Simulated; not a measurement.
This MgZn2Te3 structure is the end of a relaxation. The cell was found from a structure generator's guess, not taken from experiment.

Theory: DFT PBE, scalar-relativistic, plane waves, PAW. Cutoff 420 eV, Γ-centred mesh, Gaussian smearing, no spin polarisation.

```
Mg Zn Te
1.0
     4.43308    0.00000    0.00000
    -2.21654    3.83916    0.00000
     0.00000    0.00000   21.97725
Mg Zn Te
2 4 6
Direct
  0.33333 0.66667 0.00232
  0.66667 0.33333 0.50232
  0.33333 0.66667 0.33266
  0.33333 0.66667 0.67110
  0.66667 0.33333 0.17110
  0.66667 0.33333 0.83266
  0.33333 0.66667 0.13106
  0.33333 0.66667 0.45463
  0.33333 0.66667 0.79323
  0.66667 0.33333 0.29323
  0.66667 0.33333 0.63106
  0.66667 0.33333 0.95463
```

Formation energies are uncorrected and refer to the elements' standard structures at the same level.

Problem. What space group does it have?

Solution. P6_3mc (No. 186), with Mg and Zn ordered on wurtzite sites. Conventional cell: a = 4.433 Å, c = 21.977 Å. Mg is surrounded by 4 Te at 2.77–2.83 Å; Zn on its first site is surrounded by 4 Te at 2.68–2.70 Å; around Zn on its second site lie 4 Te at 2.68–2.71 Å; around Te on its first site lie 3 Zn at 2.71 Å and 1 Mg at 2.83 Å; 2 more sites not described.

Problem. How far does it lie from the elements in energy?

Solution. −0.587 eV/atom. It lies below the elements, which doesn't yet make it stable against other compounds or structures.

Problem. Is it a metal?

Solution. No, the gap on the 6×6×2 mesh is 1.24 eV.

The last run used a 6×6×2 mesh (in the run's order of axes) for its 12-atom cell and Gaussian smearing of 0.02 eV. These runs have no spin–orbit coupling, which can matter for Te. Kohn–Sham gaps at this level usually fall short of measured ones. The missing spin–orbit coupling can work the other way here. The reference form of Te is held partly by dispersion forces, which this level lacks. Symmetry constrained the relaxation, so the result can be a saddle point.

Wall-clock times with 12 atoms in the input, where recorded: PBE single point, 32 s; PBE cell relaxation (2 runs), 4.3 to 5.1 min each. They ran on one thread of Intel Xeon at 2.5 GHz (Skylake/Cascade Lake). Launch command: `dft run input.yaml --threads 1 --pin off --max-ram 2560MiB --backend cpu --events-out ev --progress --plain --runs-dir out`. Each time covers all that its run computed. The hosts were shared, and the program was a development build.
